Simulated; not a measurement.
LDA, PBE, PBEsol and r²SCAN on B

```
CELL_PARAMETERS angstrom
-1.15380 1.15380 1.15380
1.15380 -1.15380 1.15380
1.15380 1.15380 -1.15380
ATOMIC_POSITIONS crystal
B 0.00000 0.00000 0.00000
```

The conventional cell has a = 2.308 Å, b = 2.308 Å, c = 2.308 Å, α = 90.00°, β = 90.00°, γ = 90.00°. B (atom 1) has 8 B at 2.00 Å as nearest neighbours.

The cell was built from the bcc type and relaxed in the same program, and has space group Im-3m; it needn't be a known or the stable phase.

One fixed cell is solved with several functionals by all-electron LAPW, scalar-relativistically. A positive pressure means that the functional wants a larger cell.

The runs use a Γ-centred 18×18×18 k mesh, Fermi–Dirac smearing of 0.08 eV, basis error target 0.25 meV/atom, no spin polarisation.

| setting | P (GPa) | lowest level at Γ above −25 eV, from the valence-band top or, without a gap, the Fermi level (eV) |
| --- | --- | --- |
| PBE | -0.08 | -18.65 |
| LDA | ? | -18.49 |
| PBEsol | -3.07 | -18.64 |
| r²SCAN | ? | -20.01 |

**Question.** What belongs in the row "r²SCAN", column "P (GPa)"?

**Answer.** -4.02.

**Question.** Give the missing entry: row "LDA", column "P (GPa)".

**Answer.** -8.37.

Run times: 4 timed runs behind this took 5 to 6.4 s of wall time each, on one thread of AMD EPYC 7R43 (Zen 3) or Arm Neoverse V1. Launch command: `dft run input.yaml --threads 1 --pin off --max-ram 2048MiB --backend cpu --events-out ev --progress --plain --runs-dir out`. The hosts were shared with other jobs. The program was a development build.
